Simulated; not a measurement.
All numbers below come from an electronic-structure code, DFT PBE, scalar-relativistic, plane waves, PAW. Cutoff 420 eV, Γ-centred meshes of about 0.25 Å⁻¹ or finer for metals and 0.3 Å⁻¹ for insulators (2π included), Gaussian smearing. No spin polarisation.

All energies are static (0 K, no zero-point motion).

Two forms of Be3AgRh4 were relaxed alike.

A.

```
CELL_PARAMETERS angstrom
2.75992 0.00000 0.00000
-1.37996 2.39016 0.00000
0.00000 0.00000 15.07482
ATOMIC_POSITIONS crystal
Be 0.00000 0.00000 0.50000
Be 0.00000 0.00000 0.27041
Be 0.00000 0.00000 0.72959
Ag 0.00000 0.00000 0.00000
Rh 0.33333 0.66667 0.84014
Rh 0.33333 0.66667 0.38627
Rh 0.66667 0.33333 0.15986
Rh 0.66667 0.33333 0.61373
```

B.

```
CELL_PARAMETERS angstrom
2.75359 0.00000 0.00000
-1.37679 2.38467 0.00000
0.00000 0.00000 15.13391
ATOMIC_POSITIONS crystal
Be 0.66667 0.33333 0.50000
Be 0.33333 0.66667 0.27126
Be 0.33333 0.66667 0.72874
Ag 0.66667 0.33333 0.00000
Rh 0.00000 0.00000 0.16099
Rh 0.00000 0.00000 0.61360
Rh 0.00000 0.00000 0.38640
Rh 0.00000 0.00000 0.83901
```

Problem. Which would you expect to be lower, and how large is the difference?

Solution. B is lower, by 19 meV/atom. A has space group P-3m1 (No. 164), 12.4 Å³/atom and no gap on its mesh; B has space group P-6m2 (No. 187), 12.4 Å³/atom and no gap. In A, Be on a site of symmetry -3m has 6 Rh at 2.34 Å and 6 Be at 2.76 Å; Ag is surrounded by 6 Ag at 2.76 Å and 6 Rh at 2.89 Å; Rh on its first site has 3 Be at 2.31 Å, 6 Rh at 2.76 Å and 3 Ag at 2.89 Å; 2 more sites not described. In B, Be on a site of symmetry -6m2 has 6 Rh at 2.34 Å and 6 Be at 2.75 Å; Ag is surrounded by 6 Ag at 2.75 Å and 6 Rh at 2.91 Å; Rh on its first site is surrounded by 3 Be at 2.30 Å, 6 Rh at 2.75 Å and 3 Ag at 2.91 Å; 2 more sites not described. Both come from trial cells of a structure search.

For metals, differences of a few meV/atom aren't resolved. A magnetic state wasn't ruled out in cells without spin, among them P-3m1, P-6m2. B has imaginary phonons (to 92i cm⁻¹), so it is a saddle point at this level. A kick in its own cell came back all the same. Other cells relaxed within their symmetry can be saddle points.

Wall-clock times, where recorded: PBE single point (2 runs, 8 atoms), 9.3 to 11 s each on one thread; PBE cell relaxation (2 runs, 8 atoms), 68 to 74 s each on one thread; PBE phonon run, 10 min on 3 threads. They ran on Intel Xeon Platinum 8488C (Sapphire Rapids). Launch command of the longest: `dft run input.yaml --threads 3 --pin off --max-ram 7680MiB --backend cpu --events-out ev --progress --plain --runs-dir out`. The times give a sense of scale, and aren't a controlled comparison. The hosts were shared, so the times are rough. The program was a development build.
